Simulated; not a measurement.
# 96-atom supercell of wurtzite ZnS

Aim: the perfect cell at several levels of theory (PBEsol, HSE06 and r²SCAN), as the reference that defects and stacks are counted from.

All numbers are computed with an electronic-structure code (PAW, plane waves).

## Step 1: The system as built

96 atoms (48 Zn, 48 S); a = 11.347 Å, b = 13.102 Å, c = 12.415 Å, α = 90.00°, β = 90.00°, γ = 90.00°.

Steps to follow: (2) PBEsol single point at the Γ point alone, on 1 × NVIDIA GB300 Max-Q with 8 threads of Arm Neoverse-V2; (3) HSE06 single point at the Γ point alone, on 1 × NVIDIA GB300 Max-Q with 8 threads of Arm Neoverse-V2; (4) r²SCAN single point at the Γ point alone, on 1 × NVIDIA GB300 Max-Q with 8 threads of Arm Neoverse-V2.

## Step 2: PBEsol single point

The input, in.yaml:

```yaml
crystal:
  lattice:
    - [11.346741, 0.000000, 0.000000]
    - [0.000002, 13.102088, 0.000000]
    - [0.000000, 0.000000, 12.415286]
  atoms:
    - { symbol: Zn, position: [0.000000, 0.166667, 0.000461] }
    - { symbol: Zn, position: [0.000000, 0.166667, 0.500461] }
    - { symbol: Zn, position: [0.333333, 0.166667, 0.000461] }
    - { symbol: Zn, position: [0.333333, 0.166667, 0.500461] }
    - { symbol: Zn, position: [0.166667, 0.416667, 0.000461] }
    - { symbol: Zn, position: [0.166667, 0.416667, 0.500461] }
    - { symbol: Zn, position: [0.000000, 0.666667, 0.000461] }
    - { symbol: Zn, position: [0.000000, 0.666667, 0.500461] }
    - { symbol: Zn, position: [0.666667, 0.166667, 0.000461] }
    - { symbol: Zn, position: [0.666667, 0.166667, 0.500461] }
    - { symbol: Zn, position: [0.500000, 0.416667, 0.000461] }
    - { symbol: Zn, position: [0.500000, 0.416667, 0.500461] }
    - { symbol: Zn, position: [0.333333, 0.666667, 0.000461] }
    - { symbol: Zn, position: [0.333333, 0.666667, 0.500461] }
    - { symbol: Zn, position: [0.166667, 0.916667, 0.000461] }
    - { symbol: Zn, position: [0.166667, 0.916667, 0.500461] }
    - { symbol: Zn, position: [0.833333, 0.416667, 0.000461] }
    - { symbol: Zn, position: [0.833333, 0.416667, 0.500461] }
    - { symbol: Zn, position: [0.666667, 0.666667, 0.000461] }
    - { symbol: Zn, position: [0.666667, 0.666667, 0.500461] }
    - { symbol: Zn, position: [0.500000, 0.916667, 0.000461] }
    - { symbol: Zn, position: [0.500000, 0.916667, 0.500461] }
    - { symbol: Zn, position: [0.833333, 0.916667, 0.000461] }
    - { symbol: Zn, position: [0.833333, 0.916667, 0.500461] }
    - { symbol: Zn, position: [0.166667, 0.083333, 0.250461] }
    - { symbol: Zn, position: [0.166667, 0.083333, 0.750461] }
    - { symbol: Zn, position: [0.000000, 0.333333, 0.250461] }
    - { symbol: Zn, position: [0.000000, 0.333333, 0.750461] }
    - { symbol: Zn, position: [0.500000, 0.083333, 0.250461] }
    - { symbol: Zn, position: [0.500000, 0.083333, 0.750461] }
    - { symbol: Zn, position: [0.333333, 0.333333, 0.250461] }
    - { symbol: Zn, position: [0.333333, 0.333333, 0.750461] }
    - { symbol: Zn, position: [0.166667, 0.583333, 0.250461] }
    - { symbol: Zn, position: [0.166667, 0.583333, 0.750461] }
    - { symbol: Zn, position: [0.000000, 0.833333, 0.250461] }
    - { symbol: Zn, position: [0.000000, 0.833333, 0.750461] }
    - { symbol: Zn, position: [0.833333, 0.083333, 0.250461] }
    - { symbol: Zn, position: [0.833333, 0.083333, 0.750461] }
    - { symbol: Zn, position: [0.666667, 0.333333, 0.250461] }
    - { symbol: Zn, position: [0.666667, 0.333333, 0.750461] }
    - { symbol: Zn, position: [0.500000, 0.583333, 0.250461] }
    - { symbol: Zn, position: [0.500000, 0.583333, 0.750461] }
    - { symbol: Zn, position: [0.333333, 0.833333, 0.250461] }
    - { symbol: Zn, position: [0.333333, 0.833333, 0.750461] }
    - { symbol: Zn, position: [0.833333, 0.583333, 0.250461] }
    - { symbol: Zn, position: [0.833333, 0.583333, 0.750461] }
    - { symbol: Zn, position: [0.666667, 0.833333, 0.250461] }
    - { symbol: Zn, position: [0.666667, 0.833333, 0.750461] }
    - { symbol: S, position: [0.000000, 0.166667, 0.187539] }
    - { symbol: S, position: [0.000000, 0.166667, 0.687539] }
    - { symbol: S, position: [0.333333, 0.166667, 0.187539] }
    - { symbol: S, position: [0.333333, 0.166667, 0.687539] }
    - { symbol: S, position: [0.166667, 0.416667, 0.187539] }
    - { symbol: S, position: [0.166667, 0.416667, 0.687539] }
    - { symbol: S, position: [0.000000, 0.666667, 0.187539] }
    - { symbol: S, position: [0.000000, 0.666667, 0.687539] }
    - { symbol: S, position: [0.666667, 0.166667, 0.187539] }
    - { symbol: S, position: [0.666667, 0.166667, 0.687539] }
    - { symbol: S, position: [0.500000, 0.416667, 0.187539] }
    - { symbol: S, position: [0.500000, 0.416667, 0.687539] }
    - { symbol: S, position: [0.333333, 0.666667, 0.187539] }
    - { symbol: S, position: [0.333333, 0.666667, 0.687539] }
    - { symbol: S, position: [0.166667, 0.916667, 0.187539] }
    - { symbol: S, position: [0.166667, 0.916667, 0.687539] }
    - { symbol: S, position: [0.833333, 0.416667, 0.187539] }
    - { symbol: S, position: [0.833333, 0.416667, 0.687539] }
    - { symbol: S, position: [0.666667, 0.666667, 0.187539] }
    - { symbol: S, position: [0.666667, 0.666667, 0.687539] }
    - { symbol: S, position: [0.500000, 0.916667, 0.187539] }
    - { symbol: S, position: [0.500000, 0.916667, 0.687539] }
    - { symbol: S, position: [0.833333, 0.916667, 0.187539] }
    - { symbol: S, position: [0.833333, 0.916667, 0.687539] }
    - { symbol: S, position: [0.166667, 0.083333, 0.437539] }
    - { symbol: S, position: [0.166667, 0.083333, 0.937539] }
    - { symbol: S, position: [0.000000, 0.333333, 0.437539] }
    - { symbol: S, position: [0.000000, 0.333333, 0.937539] }
    - { symbol: S, position: [0.500000, 0.083333, 0.437539] }
    - { symbol: S, position: [0.500000, 0.083333, 0.937539] }
    - { symbol: S, position: [0.333333, 0.333333, 0.437539] }
    - { symbol: S, position: [0.333333, 0.333333, 0.937539] }
    - { symbol: S, position: [0.166667, 0.583333, 0.437539] }
    - { symbol: S, position: [0.166667, 0.583333, 0.937539] }
    - { symbol: S, position: [0.000000, 0.833333, 0.437539] }
    - { symbol: S, position: [0.000000, 0.833333, 0.937539] }
    - { symbol: S, position: [0.833333, 0.083333, 0.437539] }
    - { symbol: S, position: [0.833333, 0.083333, 0.937539] }
    - { symbol: S, position: [0.666667, 0.333333, 0.437539] }
    - { symbol: S, position: [0.666667, 0.333333, 0.937539] }
    - { symbol: S, position: [0.500000, 0.583333, 0.437539] }
    - { symbol: S, position: [0.500000, 0.583333, 0.937539] }
    - { symbol: S, position: [0.333333, 0.833333, 0.437539] }
    - { symbol: S, position: [0.333333, 0.833333, 0.937539] }
    - { symbol: S, position: [0.833333, 0.583333, 0.437539] }
    - { symbol: S, position: [0.833333, 0.583333, 0.937539] }
    - { symbol: S, position: [0.666667, 0.833333, 0.437539] }
    - { symbol: S, position: [0.666667, 0.833333, 0.937539] }
kpoints:
  mp_grid: { grid: [1, 1, 1] }
hamiltonian:
  xc: pbesol
scf:
  occupations: { method: fermi_dirac, width: 0.01 }
output:
  forces: true
  eigenvalues: true
  stress: true
  populations: true
  eigenstates: { kpoints: [[0, 0, 0]], e_range: [-6.0, 6.0], localisation: true }
```

Started as:

```
> dft run in.yaml --threads 8 --pin off --max-ram 118750MiB --runs-dir r --events-out ev --progress --plain --backend cuda --devices 0,
```

## Step 3: Single point with HSE06

in.yaml: that of step 2 with these lines changed.

```diff
@@ -105,3 +105,3 @@
 hamiltonian:
-  xc: pbesol
+  xc: hse06
 scf:
@@ -111,3 +111,2 @@
   eigenvalues: true
-  stress: true
   populations: true
```

## Step 4: Single point with r²SCAN

in.yaml: that of step 3 with these lines changed.

```diff
@@ -105,3 +105,3 @@
 hamiltonian:
-  xc: hse06
+  xc: r2scan
 scf:
```

**Question.** What will these runs give? Wanted: for each run, top filled to lowest empty; energy; pressure.

The runs gave:

```
 level         time  top filled to lowest empty (eV)  energy (eV/atom)  pressure (GPa)
PBEsol  5.7 s (GPU)                             2.15        -2083.6953            0.17
 HSE06   73 s (GPU)                             3.54        -2111.6754               -
r²SCAN  7.1 s (GPU)                             2.86        -2116.7017               -
```

**What this shows.** At the same k points, PBEsol gives a spacing 1.40 eV smaller and r²SCAN gives a spacing 0.68 eV smaller than the 3.54 eV of HSE06. Against the measured gap of Zn48S48, 3.911 eV (direct; 4 K; a printed reference work, monograph), the PBEsol 2.15 eV is off by -45.1 %. Other levels miss it by -9 % (HSE06), -27 % (r²SCAN). The calculated gaps hold no lattice vibrations or excitons. Exact exchange costs time: HSE06 ran about 13 times as long as PBEsol on the same kind of device. With one k point the spacing samples only the states that fold onto it, so it can exceed the gap over the zone.

**Sources of the measured values.**

A printed reference work, monograph reports, for a bulk crystal of Zn48S48 at 4 K: band gap 3.911 eV (direct).
